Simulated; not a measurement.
# NaHg: further runs on a relaxed guess, part 2 of 3

The task, for NaHg: compute bands, density of states and charges, tighten the relaxation, test it by its phonons and repeat the electronic structure at other levels of theory.

DFT PBE, scalar-relativistic, plane waves, PAW. Earlier steps stand in the parts before.

**4. Tight relaxation for the response runs, on the response runs' mesh and smearing**

Contents of input.yaml:

```yaml
crystal:
  lattice:
    - [1.8243200525, -5.991226011, 0.0]
    - [1.8243200525, 5.991226011, 0.0]
    - [0.0, 0.0, 5.0320833353]
  atoms:
    - { symbol: Na, position: [0.3440999558, 0.6559000442, 0.75] }
    - { symbol: Na, position: [0.6559000442, 0.3440999558, 0.25] }
    - { symbol: Hg, position: [0.0752261401, 0.9247738599, 0.75] }
    - { symbol: Hg, position: [0.9247738599, 0.0752261401, 0.25] }
basis:
  ecutwfc: 420
kpoints:
  mp_grid: { grid: [14, 14, 10] }
hamiltonian:
  xc: pbe
scf:
  occupations: { method: fermi_dirac, width: 0.15 }
output:
  forces: true
  stress: true
  eigenvalues: true
relax:
  adjacent_minimum: "off"
  f_tol: 0.001
  max_steps: 60
  cell: { stress_tol: 0.01 }
```

Run with:

```sh
dft run input.yaml --threads 1 --pin off --max-ram 2560MiB --backend cpu --events-out ev --progress --plain --runs-dir out
```

Standard output:

```text
Warning: RAYON_NUM_THREADS=1 ignored (pool sized by the plan → 1); use --threads N
band count auto-derived: 36 (N_el = 58.0; filled up to band 29; 35 by the electrons, moments and atoms)
Engine: dft, x86_64-unknown-linux-gnu
Pseudopotentials: kind: paw
Pseudopotential: Na, paw, valence charge 9, recommended cutoff 420 eV (normal), Na.paw
Pseudopotential: Hg, paw, valence charge 20, recommended cutoff 420 eV (normal), Hg.paw
Functional definition: PBE
  parameter kappa = 0.804
  parameter beta = 0.06672455060314922
  exchange = pbe_x(kappa = kappa, mu = beta*pi^2/3)
  correlation = pbe_c(beta = beta)
Crystal: 4 atoms, lattice volume = 110.000 Å³
Basis set: ecut = 420 eV, 2163 PW (Γ), exchange–correlation on 90×90×72 points (8 copies of the dense FFT grid, shifted against one another)
Bands: 36, of which v1, the nominal top of the filled ones, is band 29 counted from 1 (28 counted from 0)
Symmetry: 8 space group operations
Space group: Cmcm (ITA 63), of the structure as read, at distance tolerance 4.8e-5 Å
k-points: 342 of 1960
Non-local potential: Na, projectors of the file, l = 0: 3, l = 1: 2, l = 2: 1
Non-local potential: Hg, projectors of the file, l = 0: 3, l = 1: 2, l = 2: 2, l = 3: 1
PAW form: soft (Blöchl's): semilocal exchange-correlation on the pseudo side does not see the compensation charge
PAW one-centre angular grid: Na, 110 points (default); XC on 64 Gauss nodes
PAW one-centre angular grid: Hg, 590 points (default); XC on 64 Gauss nodes
Initial density: superposition of atomic densities (neutral atoms: chi_scale 0, normalization atom), corrected by the library's trained network
Initial wavefunctions: pseudopotential atomic-orbital guess
Functional: x = pbe(κ = 0.804, μ = 0.2195149727645171), c = pbe(β = 0.06672455060314922)
SCF iter   1: F=—  HF=-30600.790151 eV  |F-HF|=—  |Δ(HF+E_count)|=         —  Δρ=1.16e-3  dr2=6.86e-3  ethr=1.77e-3  ⟨swp⟩=6.4  Hψ=46735  notcnv=0  defer=34
preconditioner: auto → Kerker (q_TF=auto, 2.452 Å⁻¹)  [metal: Δε(μ)=0.001 eV  Ē_g=10.157 eV  σ=0.150 eV  W_gap=0.00  n_scr=30 (ndim 8)  ℏωp=18.1 eV  f_vac=0.010  D(μ)=1.60/eV (n_scr^D=4)]
SCF iter   2: F=—  HF=-30600.790771 eV  |F-HF|=—  |Δ(HF+E_count)|=   6.20e-4  Δρ=8.68e-4  dr2=4.56e-3  ethr=1.18e-5  ⟨swp⟩=2.1  Hψ=17399  notcnv=0  defer=23
SCF iter   3: F=—  HF=-30600.789937 eV  |F-HF|=—  |Δ(HF+E_count)|=   8.34e-4  Δρ=3.70e-4  dr2=9.29e-4  ethr=7.86e-6  ⟨swp⟩=1.6  Hψ=12500  notcnv=0  defer=23
SCF iter   4: F=—  HF=-30600.789719 eV  |F-HF|=—  |Δ(HF+E_count)|=   2.18e-4  Δρ=1.37e-4  dr2=3.36e-5  ethr=1.60e-6  ⟨swp⟩=2.3  Hψ=15260  notcnv=0  defer=23
SCF iter   5: F=—  HF=-30600.789719 eV  |F-HF|=—  |Δ(HF+E_count)|=   8.02e-8  Δρ=4.25e-5  dr2=2.87e-6  ethr=5.79e-8  ⟨swp⟩=2.1  Hψ=17031  notcnv=0  defer=23
SCF iter   6: F=—  HF=-30600.789720 eV  |F-HF|=—  |Δ(HF+E_count)|=   6.29e-7  Δρ=1.44e-5  dr2=3.14e-7  ethr=4.95e-9  ⟨swp⟩=2.1  Hψ=19228  notcnv=0  defer=23
SCF iter   7: F=-30600.789720 eV  HF=-30600.789720 eV  |F-HF|=6.46e-9  |Δ(HF+E_count)|=   1.48e-7  Δρ=5.00e-6  dr2=4.13e-8  ethr=1.72e-10  ⟨swp⟩=6.2  Hψ=48441  notcnv=0
SCF 1 converged in 7 iterations: F = -30600.789720 eV  dr2 = 4.13e-8
relax step   1: F+E_penalty+E_count = -30600.78971975 eV  Δ(F+E_penalty+E_count) = +0.000e0 eV  max|allowed force component| = 1.360e-2 eV/Å  Δτ_max = 0.0000 Å  P = +0.073 GPa  Ω = 110.000 Å³  (7 SCF iters, dr2 threshold 1.00e-7 eV, accepted)
Crystal: 4 atoms, lattice volume = 110.180 Å³
Initial density: handed on by an earlier stage of this run
Initial wavefunctions: those handed on with the density
iter 1 solved again at ethr=1.76e-7 eV; its pass at ethr=3.10e-3 eV (dr2=1.02e-4 eV) is discarded
SCF iter   1: F=—  HF=-30600.789947 eV  |F-HF|=—  |Δ(HF+E_count)|=         —  Δρ=1.93e-4  dr2=7.46e-5  ethr=1.76e-7  ⟨swp⟩=2.2  Hψ=52346  notcnv=0
preconditioner: auto → LDOS  [metal: Δε(μ)=0.003 eV  Ē_g=10.133 eV  σ=0.150 eV  W_gap=0.01  n_scr=30 (ndim 8)  ℏωp=18.0 eV  f_vac=0.020  D(μ)=1.61/eV (n_scr^D=4)  β→1.0]
SCF iter   2: F=—  HF=-30600.789907 eV  |F-HF|=—  |Δ(HF+E_count)|=   4.05e-5  Δρ=1.77e-4  dr2=4.68e-5  ethr=1.29e-7  ⟨swp⟩=2.1  Hψ=21567  notcnv=0
SCF iter   3: F=—  HF=-30600.789896 eV  |F-HF|=—  |Δ(HF+E_count)|=   1.12e-5  Δρ=2.20e-5  dr2=1.19e-6  ethr=8.07e-8  ⟨swp⟩=2.0  Hψ=16777  notcnv=0
SCF iter   4: F=—  HF=-30600.789918 eV  |F-HF|=—  |Δ(HF+E_count)|=   2.25e-5  Δρ=7.43e-6  dr2=8.96e-8  ethr=2.04e-9  ⟨swp⟩=2.0  Hψ=16810  notcnv=0
SCF iter   5: F=-30600.789918 eV  HF=-30600.789918 eV  |F-HF|=9.12e-9  |Δ(HF+E_count)|=   1.15e-8  Δρ=3.39e-6  dr2=1.57e-8  ethr=6.11e-11  ⟨swp⟩=4.3  Hψ=39156  notcnv=0
SCF 2 converged in 5 iterations: F = -30600.789918 eV  dr2 = 1.57e-8
relax step   2: F+E_penalty+E_count = -30600.78991818 eV  Δ(F+E_penalty+E_count) = -1.984e-4 eV  max|allowed force component| = 5.040e-3 eV/Å  Δτ_max = 0.0025 Å  P = +0.027 GPa  Ω = 110.180 Å³  energy of the carried Pulay correction = -2.681e-5 eV  (5 SCF iters, dr2 threshold 3.54e-8 eV, accepted)
Crystal: 4 atoms, lattice volume = 110.340 Å³
iter 1 solved again at ethr=4.06e-7 eV; its pass at ethr=3.10e-3 eV (dr2=2.36e-4 eV) is discarded
SCF iter   1: F=—  HF=-30600.790090 eV  |F-HF|=—  |Δ(HF+E_count)|=         —  Δρ=2.19e-4  dr2=5.73e-5  ethr=4.06e-7  ⟨swp⟩=2.0  Hψ=52497  notcnv=0
preconditioner: auto → LDOS  [metal: Δε(μ)=0.011 eV  Ē_g=10.122 eV  σ=0.150 eV  W_gap=0.02  n_scr=30 (ndim 8)  ℏωp=18.0 eV  f_vac=0.019  D(μ)=1.61/eV (n_scr^D=8)  β→1.0]
SCF iter   2: F=—  HF=-30600.790040 eV  |F-HF|=—  |Δ(HF+E_count)|=   5.05e-5  Δρ=1.48e-4  dr2=2.53e-5  ethr=9.89e-8  ⟨swp⟩=2.0  Hψ=20375  notcnv=0
SCF iter   3: F=—  HF=-30600.790039 eV  |F-HF|=—  |Δ(HF+E_count)|=   8.29e-7  Δρ=3.52e-5  dr2=2.04e-6  ethr=4.36e-8  ⟨swp⟩=2.0  Hψ=21511  notcnv=0
SCF iter   4: F=—  HF=-30600.790067 eV  |F-HF|=—  |Δ(HF+E_count)|=   2.75e-5  Δρ=6.80e-6  dr2=1.20e-7  ethr=3.51e-9  ⟨swp⟩=2.0  Hψ=16654  notcnv=0
SCF iter   5: F=—  HF=-30600.790067 eV  |F-HF|=—  |Δ(HF+E_count)|=   1.70e-9  Δρ=4.49e-6  dr2=2.76e-8  ethr=2.07e-10  ⟨swp⟩=2.3  Hψ=18121  notcnv=0
SCF iter   6: F=-30600.790067 eV  HF=-30600.790067 eV  |F-HF|=5.06e-10  |Δ(HF+E_count)|=   7.17e-9  Δρ=7.00e-7  dr2=4.99e-10  ethr=1.89e-11  ⟨swp⟩=4.1  Hψ=38500  notcnv=0
SCF 3 converged in 6 iterations: F = -30600.790067 eV  dr2 = 4.99e-10
relax step   3: F+E_penalty+E_count = -30600.79006659 eV  Δ(F+E_penalty+E_count) = -1.484e-4 eV  max|allowed force component| = 1.841e-3 eV/Å  Δτ_max = 0.0019 Å  P = -0.024 GPa  Ω = 110.340 Å³  energy of the carried Pulay correction = -5.087e-5 eV  (6 SCF iters, dr2 threshold 1.10e-8 eV, accepted)
Crystal: 4 atoms, lattice volume = 110.264 Å³
Basis set: ecut = 420 eV, 2155 PW (Γ), exchange–correlation on 90×90×72 points (8 copies of the dense FFT grid, shifted against one another)
iter 1 solved again at ethr=2.30e-7 eV; its pass at ethr=3.10e-3 eV (dr2=1.34e-4 eV) is discarded
SCF iter   1: F=—  HF=-30600.790155 eV  |F-HF|=—  |Δ(HF+E_count)|=         —  Δρ=1.57e-4  dr2=3.71e-5  ethr=2.30e-7  ⟨swp⟩=2.0  Hψ=52408  notcnv=0
preconditioner: auto → LDOS  [metal: Δε(μ)=0.006 eV  Ē_g=10.118 eV  σ=0.150 eV  W_gap=0.01  n_scr=30 (ndim 8)  ℏωp=18.0 eV  f_vac=0.019  D(μ)=1.62/eV (n_scr^D=8)  β→1.0]
SCF iter   2: F=—  HF=-30600.790119 eV  |F-HF|=—  |Δ(HF+E_count)|=   3.56e-5  Δρ=7.34e-5  dr2=1.02e-5  ethr=6.39e-8  ⟨swp⟩=2.0  Hψ=19078  notcnv=0
SCF iter   3: F=—  HF=-30600.790107 eV  |F-HF|=—  |Δ(HF+E_count)|=   1.21e-5  Δρ=2.16e-5  dr2=1.03e-6  ethr=1.76e-8  ⟨swp⟩=2.0  Hψ=18141  notcnv=0
SCF iter   4: F=—  HF=-30600.790138 eV  |F-HF|=—  |Δ(HF+E_count)|=   3.15e-5  Δρ=4.05e-6  dr2=4.76e-8  ethr=1.78e-9  ⟨swp⟩=2.0  Hψ=16604  notcnv=0
SCF iter   5: F=-30600.790138 eV  HF=-30600.790138 eV  |F-HF|=3.73e-9  |Δ(HF+E_count)|=   4.83e-9  Δρ=2.14e-6  dr2=5.07e-9  ethr=1.35e-11  ⟨swp⟩=4.9  Hψ=39249  notcnv=0
SCF 4 converged in 5 iterations: F = -30600.790138 eV  dr2 = 5.07e-9
relax step   4: F+E_penalty+E_count = -30600.79013838 eV  Δ(F+E_penalty+E_count) = -7.180e-5 eV  max|allowed force component| = 2.423e-3 eV/Å  Δτ_max = 0.0017 Å  P = -0.026 GPa  Ω = 110.264 Å³  energy of the carried Pulay correction = -3.944e-5 eV  (5 SCF iters, dr2 threshold 7.86e-9 eV, accepted)
Crystal: 4 atoms, lattice volume = 110.035 Å³
iter 1 solved again at ethr=1.66e-7 eV; its pass at ethr=3.10e-3 eV (dr2=9.60e-5 eV) is discarded
SCF iter   1: F=—  HF=-30600.790227 eV  |F-HF|=—  |Δ(HF+E_count)|=         —  Δρ=1.40e-4  dr2=5.45e-5  ethr=1.66e-7  ⟨swp⟩=2.0  Hψ=52441  notcnv=0
preconditioner: auto → LDOS  [metal: Δε(μ)=0.009 eV  Ē_g=10.123 eV  σ=0.150 eV  W_gap=0.02  n_scr=30 (ndim 8)  ℏωp=18.1 eV  f_vac=0.019  D(μ)=1.62/eV (n_scr^D=8)  β→1.0]
SCF iter   2: F=—  HF=-30600.790187 eV  |F-HF|=—  |Δ(HF+E_count)|=   3.97e-5  Δρ=1.37e-4  dr2=2.20e-5  ethr=9.40e-8  ⟨swp⟩=2.0  Hψ=18922  notcnv=0
SCF iter   3: F=—  HF=-30600.790176 eV  |F-HF|=—  |Δ(HF+E_count)|=   1.10e-5  Δρ=2.90e-5  dr2=1.68e-6  ethr=3.80e-8  ⟨swp⟩=2.0  Hψ=21445  notcnv=0
SCF iter   4: F=—  HF=-30600.790207 eV  |F-HF|=—  |Δ(HF+E_count)|=   3.02e-5  Δρ=6.42e-6  dr2=1.00e-7  ethr=2.90e-9  ⟨swp⟩=2.0  Hψ=16715  notcnv=0
SCF iter   5: F=—  HF=-30600.790207 eV  |F-HF|=—  |Δ(HF+E_count)|=   1.28e-8  Δρ=2.86e-6  dr2=1.04e-8  ethr=1.73e-10  ⟨swp⟩=2.1  Hψ=18883  notcnv=0
SCF iter   6: F=-30600.790207 eV  HF=-30600.790207 eV  |F-HF|=3.27e-10  |Δ(HF+E_count)|=   1.25e-9  Δρ=5.65e-7  dr2=3.41e-10  ethr=6.77e-12  ⟨swp⟩=4.1  Hψ=38591  notcnv=0
SCF 5 converged in 6 iterations: F = -30600.790207 eV  dr2 = 3.41e-10
relax step   5: F+E_penalty+E_count = -30600.79020658 eV  Δ(F+E_penalty+E_count) = -6.820e-5 eV  max|allowed force component| = 2.194e-4 eV/Å  Δτ_max = 0.0007 Å  P = +0.002 GPa  Ω = 110.035 Å³  energy of the carried Pulay correction = -5.119e-6 eV  (6 SCF iters, dr2 threshold 3.93e-9 eV, accepted)
Crystal: 4 atoms, lattice volume = 110.025 Å³
iter 1 solved again at ethr=1.89e-8 eV; its pass at ethr=3.10e-3 eV (dr2=1.10e-5 eV) is discarded
SCF iter   1: F=—  HF=-30600.790215 eV  |F-HF|=—  |Δ(HF+E_count)|=         —  Δρ=4.65e-5  dr2=3.44e-6  ethr=1.89e-8  ⟨swp⟩=2.0  Hψ=52387  notcnv=0
preconditioner: auto → LDOS  [metal: Δε(μ)=0.013 eV  Ē_g=10.126 eV  σ=0.150 eV  W_gap=0.02  n_scr=30 (ndim 8)  ℏωp=18.1 eV  f_vac=0.018  D(μ)=1.62/eV (n_scr^D=8)  β→1.0]
SCF iter   2: F=—  HF=-30600.790211 eV  |F-HF|=—  |Δ(HF+E_count)|=   4.53e-6  Δρ=2.78e-5  dr2=1.60e-6  ethr=5.93e-9  ⟨swp⟩=2.0  Hψ=19150  notcnv=0
SCF iter   3: F=—  HF=-30600.790210 eV  |F-HF|=—  |Δ(HF+E_count)|=   4.07e-7  Δρ=5.16e-6  dr2=5.88e-8  ethr=2.76e-9  ⟨swp⟩=2.0  Hψ=16822  notcnv=0
SCF iter   4: F=—  HF=-30600.790210 eV  |F-HF|=—  |Δ(HF+E_count)|=   1.25e-8  Δρ=1.00e-6  dr2=2.14e-9  ethr=1.01e-10  ⟨swp⟩=2.0  Hψ=17102  notcnv=0
SCF iter   5: F=—  HF=-30600.790210 eV  |F-HF|=—  |Δ(HF+E_count)|=  9.90e-10  Δρ=3.54e-7  dr2=1.30e-10  ethr=3.70e-12  ⟨swp⟩=2.0  Hψ=16733  notcnv=0
SCF iter   6: F=—  HF=-30600.790210 eV  |F-HF|=—  |Δ(HF+E_count)|=  3.64e-12  Δρ=1.61e-7  dr2=2.67e-11  ethr=1.00e-12  ⟨swp⟩=2.0  Hψ=15535  notcnv=0
SCF iter   7: F=-30600.790210 eV  HF=-30600.790210 eV  |F-HF|=3.64e-12  |Δ(HF+E_count)|=  7.28e-12  Δρ=2.27e-8  dr2=7.36e-13  ethr=1.00e-12  ⟨swp⟩=4.1  Hψ=50774  notcnv=0
SCF 6 converged in 7 iterations: F = -30600.790210 eV  dr2 = 7.36e-13
relax step   6: F+E_penalty+E_count = -30600.79021018 eV  Δ(F+E_penalty+E_count) = -3.604e-6 eV  max|allowed force component| = 1.292e-4 eV/Å  Δτ_max = 0.0005 Å  P = +0.000 GPa  Ω = 110.025 Å³  energy of the carried Pulay correction = -3.683e-6 eV  (7 SCF iters, accepted)
Initial wavefunctions: pseudopotential atomic-orbital guess (no wavefunctions were taken with the density)
iter 1 solved again at ethr=1.30e-8 eV; its pass at ethr=3.10e-3 eV (dr2=7.55e-6 eV) is discarded
SCF iter   1: F=—  HF=-30600.789789 eV  |F-HF|=—  |Δ(HF+E_count)|=         —  Δρ=1.45e-4  dr2=5.25e-7  ethr=1.30e-8  ⟨swp⟩=4.0  Hψ=77911  notcnv=0
preconditioner: auto → LDOS  [metal: Δε(μ)=0.013 eV  Ē_g=10.126 eV  σ=0.150 eV  W_gap=0.02  n_scr=30 (ndim 8)  ℏωp=18.1 eV  f_vac=0.019  D(μ)=1.62/eV (n_scr^D=8)  β→1.0]
SCF iter   2: F=—  HF=-30600.790207 eV  |F-HF|=—  |Δ(HF+E_count)|=   4.18e-4  Δρ=2.91e-6  dr2=1.08e-8  ethr=9.06e-10  ⟨swp⟩=2.0  Hψ=19932  notcnv=0
SCF iter   3: F=—  HF=-30600.790207 eV  |F-HF|=—  |Δ(HF+E_count)|=   2.05e-9  Δρ=1.50e-6  dr2=1.62e-9  ethr=1.86e-11  ⟨swp⟩=2.0  Hψ=19568  notcnv=0
SCF iter   4: F=—  HF=-30600.790207 eV  |F-HF|=—  |Δ(HF+E_count)|=  6.22e-10  Δρ=5.85e-7  dr2=3.79e-10  ethr=2.80e-12  ⟨swp⟩=2.0  Hψ=19296  notcnv=0
SCF iter   5: F=—  HF=-30600.790207 eV  |F-HF|=—  |Δ(HF+E_count)|=  7.28e-12  Δρ=2.54e-7  dr2=8.37e-11  ethr=1.00e-12  ⟨swp⟩=2.0  Hψ=14364  notcnv=0
SCF iter   6: F=—  HF=-30600.790207 eV  |F-HF|=—  |Δ(HF+E_count)|=  5.09e-11  Δρ=7.04e-8  dr2=7.81e-12  ethr=1.00e-12  ⟨swp⟩=1.0  Hψ=12312  notcnv=0
SCF iter   7: F=-30600.790207 eV  HF=-30600.790207 eV  |F-HF|=7.28e-12  |Δ(HF+E_count)|=    0.00e0  Δρ=9.21e-9  dr2=7.91e-14  ethr=1.00e-12  ⟨swp⟩=5.2  Hψ=46486  notcnv=0
SCF 7 converged in 7 iterations: F = -30600.790207 eV  dr2 = 7.91e-14
relax step   7: F+E_penalty+E_count = -30600.79020659 eV  Δ(F+E_penalty+E_count) = +3.594e-6 eV  max|allowed force component| = 1.333e-4 eV/Å  Δτ_max = 0.0000 Å  P = +0.000 GPa  Ω = 110.025 Å³  stress off target by 1.57e-3 GPa  SCF on the basis re-selected at this cell (its energy is not comparable with the rows above)  (7 SCF iters)
basis re-selected at this cell: Δ(F+E_penalty+E_count) = +3.594e-6 eV, ΔP = -0.000 GPa vs the last step (what re-selecting the basis moved, of the pressure what is left beyond the Pulay correction that the steps carried, after the strain that the cell walked since its last selection, with what the two solves' SCF thresholds leave and, on support functions, any second-order correction that the steps lacked; it is no measure of the basis error at this ecutwfc). This SCF's stress stands 1.57e-3 GPa from its target on what of the cell is left free (relax.cell.stress_tol is 1.00e-2 GPa) and its largest allowed force component is 1.33e-4 eV/Å (relax.f_tol is 1.00e-3 eV/Å): within both
SCF converged after 7 iterations
Free energy (F): -30600.790207 eV
Harris-Foulkes:  -30600.790207 eV  (|F-HF|=7.28e-12)
Internal energy: -30600.670918 eV  (E = F + TS)
E sigma→0 (E₀):  -30600.730562 eV
Entropy (-TS):   -0.119289 eV (-29.822 meV/atom)
Fermi energy:    7.744930 eV
--- Per-component energies (eV) ---
  E_band       = -1439.567847
  E_kinetic    = 1450.264493
  E_local      = -9150.291122  (includes V_loc(G=0)·N_el)
  E_nonlocal   = 373.181082
  E_hartree    = 3738.611102
  E_xc         = -519.382081
  E_vxc        = -625.372974  (∫ρ·V_xc dr)
  E_paw        = -20415.409030  (= ΣΔE_a)
  E_vpaw       = -964.573317  (= ΣTr[D̂ρ^β])
  E_aug_tail   = 0.001785  (compensation charges beyond the density's cutoff)
  E_ewald      = -6077.647146
  E_smearing   = -0.119289  (= −TS)
  E_closure    = -0.000000  (closes the sum)
  Σ components = -30600.790207   (vs F -30600.790207, Δ=0.00e0)
--- Forces (eV/Å), atoms counted from 1 ---
  atom   1  Na     0.00000000    -0.00002878    -0.00000000
  atom   2  Na     0.00000000     0.00002878     0.00000000
  atom   3  Hg     0.00000000    -0.00013333     0.00000000
  atom   4  Hg     0.00000000     0.00013333    -0.00000000
  max |Σ_I F_I| component: 2.71e-20 eV/Å
--- Stress (GPa, compression-positive) ---
        0.000818       0.000000      -0.000000
        0.000000       0.001139      -0.000000
       -0.000000      -0.000000      -0.001569
  P = ⅓ Tr σ = 0.0001 GPa (0.001 kbar)
--- Band table (eV; the first three rows and the last of 342) ---
  k-point 0: bands = ["-107.4049", "-107.4042", "-55.8528", "-55.8485", "-55.8399", "-55.8341", "-55.8182", "-55.8160", "-44.9187", "-44.9178", "-16.8440", "-16.8428", "-16.8380", "-16.8337", "-16.8329", "-16.8322", "0.2267", "0.2490", "0.3339", "0.6208", "0.6401", "0.7038", "0.8295", "0.9723", "1.0619", "1.0799", "1.1373", "4.6652", "7.0479", "7.9412", "9.9713", "12.6534", "12.9984", "13.2570", "13.6819", "13.8097"]
  k-point 1: bands = ["-107.4049", "-107.4042", "-55.8527", "-55.8486", "-55.8397", "-55.8342", "-55.8181", "-55.8161", "-44.9187", "-44.9179", "-16.8441", "-16.8428", "-16.8379", "-16.8338", "-16.8328", "-16.8323", "0.2014", "0.2586", "0.3820", "0.6218", "0.6499", "0.7022", "0.8213", "0.9792", "1.0554", "1.0819", "1.1631", "4.5681", "7.1118", "7.6515", "10.4690", "11.7642", "12.3515", "13.7464", "14.2361", "14.6002"]
  k-point 2: bands = ["-107.4048", "-107.4043", "-55.8526", "-55.8491", "-55.8391", "-55.8344", "-55.8180", "-55.8162", "-44.9186", "-44.9179", "-16.8443", "-16.8429", "-16.8376", "-16.8342", "-16.8327", "-16.8326", "0.1778", "0.2794", "0.4638", "0.6328", "0.6461", "0.6996", "0.8000", "0.9973", "1.0584", "1.0856", "1.2622", "4.2476", "7.2959", "7.3077", "10.7456", "10.9515", "12.1151", "13.9353", "15.5123", "15.6719"]
  k-point 341: bands = ["-107.4046", "-107.4046", "-55.8513", "-55.8513", "-55.8363", "-55.8363", "-55.8171", "-55.8171", "-44.9183", "-44.9183", "-16.8458", "-16.8458", "-16.8359", "-16.8359", "-16.8314", "-16.8314", "0.2488", "0.2488", "0.5305", "0.5305", "0.7266", "0.7266", "0.8695", "0.8695", "1.0606", "1.0606", "2.8151", "2.8151", "5.9253", "5.9253", "13.6047", "13.6047", "13.8813", "13.8813", "14.8827", "14.8827"]
--- Relaxed structure (6 steps of the walk, 6 accepted, 1 SCFs on fresh bases) ---
  F+E_penalty+E_count = -30600.79020659 eV   max|allowed force component| = 1.333e-4 eV/Å   (the final SCF, on the basis selected at the relaxed cell)
  cell:  # Å, volume = 110.0251 Å³
    - [1.8084660323592552, -6.0166224946070415, 0.0]
    - [1.8084660323592552, 6.0166224946070415, 0.0]
    - [0.0, 0.0, 5.05590011060558]
  atoms:
    - { symbol: Na, position: [0.34362256729152474, 0.6563774327084753, 0.7499999999999999] }
    - { symbol: Na, position: [0.6563774327084753, 0.34362256729152474, 0.25] }
    - { symbol: Hg, position: [0.07546123629036983, 0.9245387637096302, 0.7499999999999999] }
    - { symbol: Hg, position: [0.9245387637096302, 0.07546123629036983, 0.25] }
```

Run time: 1.9 min. Hardware: 1 thread of AMD EPYC 9R45 (Zen 5), shared host; peak memory 1.2 GiB.

Relaxation path:

| step | energy from step 1 (eV/cell) | largest force component (eV/Å) | pressure (GPa) | volume (Å³) |
| --- | --- | --- | --- | --- |
| 1 | 0.0000 | 0.0136 | 0.07 | 110.00 |
| 2 | -0.0002 | 0.0050 | 0.03 | 110.18 |
| 3 | -0.0003 | 0.0018 | -0.02 | 110.34 |
| 4 | -0.0004 | 0.0024 | -0.03 | 110.26 |
| 5 | -0.0005 | 0.0002 | 0.00 | 110.03 |
| 6 | -0.0005 | 0.0001 | 0.00 | 110.03 |
| 7 | -0.0005 | 0.0001 | 0.00 | 110.03 |

Step 1 is the start. Step 7 repeats the geometry before it on a plane-wave basis chosen anew for that cell, so its energy need not be comparable with the rows above.

Lengths and angles in the start's conventional setting:

|  | before | after | change |
| --- | --- | --- | --- |
| a (Å) | 3.649 | 3.617 | -0.9 % |
| b (Å) | 11.982 | 12.033 | +0.4 % |
| c (Å) | 5.032 | 5.056 | +0.5 % |
| volume (Å³/atom) | 27.50 | 27.51 | 0.0 % |
| shortest distance (Å) | 3.095 | 3.113 | +0.6 % |
| space group (0.01 Å) | Cmcm | Cmcm | same |

The run keeps the 8 symmetry operations of the start, so it could not have lowered the symmetry.

[end of part 2 of 3]
